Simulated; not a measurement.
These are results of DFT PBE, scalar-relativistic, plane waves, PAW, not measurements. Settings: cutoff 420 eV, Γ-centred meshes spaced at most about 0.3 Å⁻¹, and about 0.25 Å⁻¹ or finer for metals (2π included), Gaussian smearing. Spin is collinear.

Formation energies are uncorrected and refer to the elements' standard structures at the same level.

All energies are static (0 K, no zero-point motion). Larger cells and other orderings weren't all tried, so the list isn't exhaustive. No Hubbard U is applied to the 3d shell of V. The reference form of S is held partly by dispersion forces, which this level lacks. The magnetic state reached may not be the lowest.

A search for VIn₂S₃ gave 4 distinct relaxed structures. Coordination counts S atoms around In and V (those within 1.25 times the shortest such distance or 1.15 times the sum of covalent radii, 1.27 where that leaves under three; a plus sign parts nearer from farther groups). Cells relaxed within their symmetry can be saddle points.

Q: What is the best candidate for VIn₂S₃?

A: The one with In and V ordered on rock salt sites, space group C2/m (No. 12), reached from: a cell proposed by chemical analogy. It has a = 6.455 Å, b = 11.134 Å, c = 7.490 Å, β = 106.1°, 21.5 Å³/atom, no gap on the mesh, site moments summing to 0.27 μB/atom. Around In on a site of symmetry 2/m lie 6 S at 2.65–2.70 Å; In on a second site of symmetry 2/m is surrounded by 6 S at 3.02–3.16 Å; around V lie 6 S at 2.46–2.49 Å; S on a site of symmetry m has 2 V at 2.46 Å, 1 In at 2.65 Å and 3 In at 3.02–3.16 Å; 2 more sites not described. Its energy over the elements is −0.55 eV/atom. It lies below the elements, which doesn't yet make it stable against other compounds or structures. An observed structure of this formula, if there is one, may be missing.

```cif
data_structure
_symmetry_space_group_name_H-M 'P 1'
_symmetry_Int_Tables_number 1
_cell_length_a 6.4349
_cell_length_b 6.4349
_cell_length_c 7.4901
_cell_angle_alpha 98.005
_cell_angle_beta 98.005
_cell_angle_gamma 119.794
_cell_volume 258.57
loop_
_atom_site_label
_atom_site_type_symbol
_atom_site_fract_x
_atom_site_fract_y
_atom_site_fract_z
_atom_site_occupancy
In1 In 0.00000 0.00000 0.00000 1
In2 In 0.50000 0.50000 0.50000 1
In3 In 0.15894 0.84106 0.50000 1
In4 In 0.84106 0.15894 0.50000 1
V1 V 0.33245 0.66755 0.00000 1
V2 V 0.66755 0.33245 0.00000 1
S1 S 0.70079 0.70079 0.18134 1
S2 S 0.29921 0.29921 0.81866 1
S3 S 0.06270 0.42317 0.19239 1
S4 S 0.42317 0.06270 0.19239 1
S5 S 0.57683 0.93729 0.80761 1
S6 S 0.93729 0.57683 0.80761 1
```

Q: How much higher is the C2/c structure with 21.1 Å³/atom and coordination V 4+2, In 4+2 (reached from: a cell proposed by chemical analogy)?

A: 77 meV/atom. It has no gap on its mesh. It has parallel moments up to 2.1 μB.

Q: How much higher is the P3m1 structure with 24.7 Å³/atom and coordination V 3+3, In 3 (reached from: a cell proposed by chemical analogy)?

A: 117 meV/atom. It has no gap on its mesh. It has parallel moments up to 2.0 μB.

Some types were kept out of the candidates beforehand, so the set may lack a known form.
